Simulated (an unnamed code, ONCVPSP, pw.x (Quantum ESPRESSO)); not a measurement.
From atom to crystal: ONCV potential for iridium

ONCVPSP 4.0.1 input, shortened (lines: element, Z, core and valence counts, functional; n l f; lmax; l rc ep ncon nbas qcut; lloc lpopt rc5 dvloc0; l nproj debl; icmod fcfact rcfact), LDA (Perdew-Wang 92), scalar-relativistic:

```
  Ir 77.00   10    4  -001012      upf
    1    0    2.00
    2    0    2.00
    2    1    6.00
    3    0    2.00
    3    1    6.00
    3    2   10.00
    4    0    2.00
    4    1    6.00
    4    2   10.00
    4    3   14.00
    5    0    2.00
    5    1    6.00
    5    2    8.00
    6    0    1.00
    2
    0    1.80    0.00    3    7    7.60
    1    1.85    0.00    3    7    5.90
    2    1.95    0.00    4    9    6.70
    4    4    1.15    6.00
    0    2    2.80
    1    1    0.40
    2    1    3.80
    3    3.25    1.10
```

Atomic tests: cutoffs needed: 18 Ha and 22 Ha (the cutoffs (Ha) at which the residual kinetic energy of the hardest occupied pseudo-wave falls to 1 and 0.1 mHa per electron); ghost test: no bound ghost flagged; no localised positive-energy state flagged; largest excitation error: -5.1 meV (all-electron minus pseudo) for 5s2 5p6 5d7 6s0, out of 4 test configurations.

Crystal test: diamond Ir in pw.x 7.5, no spin, 8³ k-points, Fermi–Dirac smearing 0.01 Ry, cutoffs 55/220 Ry. The reference is all-electron LAPW (unnamed code) with the same functional, mesh and smearing; V0 and B0 come from Birch–Murnaghan fits to the pressures at five volumes. Errors are pseudo minus all-electron; Δ is the rms difference of the E(V) curves that follow from these fits, minima aligned, over ±6 % about the mean V0. Mesh and smearing are coarse, so the numbers serve the comparison and aren't converged zero-temperature values; the lattice is a test structure that the element need not adopt.

```
V (Å³/atom)  P all-electron (GPa)  P pseudo (GPa)
     19.519                 12.45            6.49
     20.032                  5.71            0.18
     20.546                 -0.10           -5.24
     21.060                 -5.11           -9.90
     21.573                 -9.42          -13.89
```

All-electron: a0 = 5.477 Å (V0 = 20.54 Å³/atom), B0 = 216.0 GPa.

Pseudopotential: mean pressure error (GPa): -5.18; a0 (Å): 5.433; a0 error (%): -0.80; B0 error (%): +5.1; Δ (meV/atom): 23.6. This is a poor potential for the solid.

**Question.** At the middle volume, how do free energy and pressure move when the wave cutoff is lowered (ecutrho kept at four times it)?

**Answer.**

```
cutoff (Ry)  shift of F (meV/atom)  shift of P (GPa)
         25                +3472.5           -117.42
         33                 +390.6            -19.63
         44                  +11.2             -0.81
```

The run at the middle volume (29 k-points, 9 iterations) took about 11 s on one core of a shared host (Intel(R) Xeon(R) 6975P-C, 192 threads, 1512 GiB, load 21).
